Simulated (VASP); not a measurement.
Wanted: the native input for a VASP 6.6.1 run.

```
Task                   : relaxation of the atoms
Functional             : LDA
Potentials or basis    : VASP PAW LDA potentials, release 64 (Si, C, H)
Cutoff                 : 450 eV
k mesh                 : 6 × 6 × 1
Occupations            : fermi-dirac, width 0.05 eV
Spin                   : no spin polarisation
Further INCAR settings : ALGO = Fast; EDIFF = 1e-06; IBRION = 2; EDIFFG = -0.01; NSW = 40
```

The structure of Si4H3C lies in POSCAR:

```
Si4H3C
1.0
    3.8402969286      0.0000000000      0.0000000000
    1.9201484643      3.3257946983      0.0000000000
    0.0000000000      0.0000000000     26.6906652639
Si C H
8 2 6
Direct
    0.0000000000      0.0000000000      0.6909031709
    0.3333333333      0.3333333333      0.6615334523
    0.3333333333      0.3333333333      0.5734242965
    0.6666666667      0.6666666667      0.5440545779
    0.6666666667      0.6666666667      0.4559454221
    0.0000000000      0.0000000000      0.4265757035
    0.0000000000      0.0000000000      0.3384665477
    0.3333333333      0.3333333333      0.3090968291
    0.0000000000      0.0000000000      0.7613397816
    0.3333333333      0.3333333333      0.2386602184
    0.1548502078      0.1548502078      0.7752023061
    0.6902995845      0.1548502078      0.7752023061
    0.1548502078      0.6902995845      0.7752023061
    0.1784831256      0.1784831256      0.2247976939
    0.6430337489      0.1784831256      0.2247976939
    0.1784831256      0.6430337489      0.2247976939
```

The input as run:

INCAR

```
SYSTEM = Si4H3C
PREC = Accurate ; ENCUT = 450
EDIFF = 1E-6 ; ISMEAR = -1
SIGMA = 0.05 ; LREAL = .False.
LASPH = .True. ; NELM = 100
ALGO = Fast ; ISIF = 2
LWAVE = .False. ; LCHARG = .False.
IBRION = 2 ; NSW = 40
EDIFFG = -0.01
```

KPOINTS

```
Automatic mesh
0
Gamma
  6 6 1
  0 0 0
```

Potentials or basis: VASP PAW LDA potentials, release 64 (Si, C, H).

The run is started by

```sh
$ cat potpaw_LDA.64/Si/POTCAR potpaw_LDA.64/C/POTCAR potpaw_LDA.64/H/POTCAR > POTCAR
$ mpirun -np 1 vasp_std > vasp.out
```

It gave:

```yaml
Energy_gained_by_relaxing: 2.2 meV/atom
Ionic_steps: 13
Largest_force_after_relaxing: 0.008 eV/Å
Band_gap_on_the_k_mesh: 0.75 eV, indirect (least direct gap 1.47 eV)
```

Wall time 3.5 min on 1 thread of Intel(R) Xeon(R) 6975P-C (Granite Rapids), with other jobs on the host, peak memory 0.32 GiB.
